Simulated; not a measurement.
What does the program print for the nuclei with this input?

The cell is an entry of the Crystallography Open Database (COD), ions relaxed with PBE at fixed cell.

```yaml
crystal:
  lattice:
    - [-3.625, 3.625, 3.17]
    - [3.625, -3.625, 3.17]
    - [3.625, 3.625, -3.17]
  atoms:
    - { symbol: Ca, position: [0.0, 0.0, 0.0] }
    - { symbol: Ca, position: [0.75, 0.25, 0.5] }
    - { symbol: Cr, position: [0.5, 0.5, 0.0] }
    - { symbol: Cr, position: [0.25, 0.75, 0.5] }
    - { symbol: O, position: [0.5216079732, 0.3410494131, 0.18055856] }
    - { symbol: O, position: [0.0910494131, 0.4104908531, 0.31944144] }
    - { symbol: O, position: [0.1604908531, 0.3410494131, 0.81944144] }
    - { symbol: O, position: [0.0910494131, 0.7716079732, 0.68055856] }
    - { symbol: O, position: [0.2283920268, 0.9089505869, 0.31944144] }
    - { symbol: O, position: [0.6589505869, 0.4783920268, 0.81944144] }
    - { symbol: O, position: [0.5895091469, 0.9089505869, 0.68055856] }
    - { symbol: O, position: [0.6589505869, 0.8395091469, 0.18055856] }
kpoints:
  mp_grid: { grid: [4, 4, 4] }
scf:
  occupations: { method: fermi_dirac, width: 0.02 }
hamiltonian:
  xc: r2scan
  pseudopotentials: { kind: paw }
output:
  forces: true
  stress: true
  populations: true
  efg:
    quadrupole_moments_barn: { Ca: -0.0408, Cr: -0.15, O: -0.02558 }
    contact_densities: true
  write_density: true
  write_potential: true
  elf: true
  volumetric_format: npy
```

```sh
dft run input.yaml --threads 1 --pin off --max-ram 2560MiB --backend cpu --events-out ev --progress --plain --runs-dir out
```

Of the output, the block on the nuclei alone is shown; the set-up, the SCF iterations, energies, forces and stress are cut. One atom of each set with nearly equal values is shown.

```
--- PAW observables at the nuclei: V_zz in 10²¹ V/m², potentials from the cell's mean, atoms counted from 1 ---
  atom   1  Ca V_zz =    +1.203728   η = 0.0000   by run symmetry: allowed   C_q = -1.1875 MHz
            electrostatic potential = -2212.606337 V   contact ρ = 41202.496376 e/Å³
  atom   3  Cr V_zz =    -1.437368   η = 0.0000   by run symmetry: allowed   C_q = +5.2133 MHz
            electrostatic potential = -2851.263663 V   contact ρ = 76273.516135 e/Å³
  atom   5  O  V_zz =    +3.721079   η = 0.1343   by run symmetry: allowed   C_q = -2.3016 MHz
            electrostatic potential = -620.157695 V   contact ρ = 2154.549159 e/Å³
```

Hardware: 1 thread of Arm Neoverse V2 (aarch64; 8 cores open to the job, memory cap 2.5 GiB, no GPU), a shared host with a load of 0.5 a core. Wall time 24 s, CPU time 24 s, peak memory 0.86 GiB.

The largest force is 0.5 eV/Å, so the atoms aren't at the calculated equilibrium and relaxing them would move these values. The database entry as given showed forces above 3 eV/Å or a pressure above 30 GPa, though relaxing it moves no atom far.
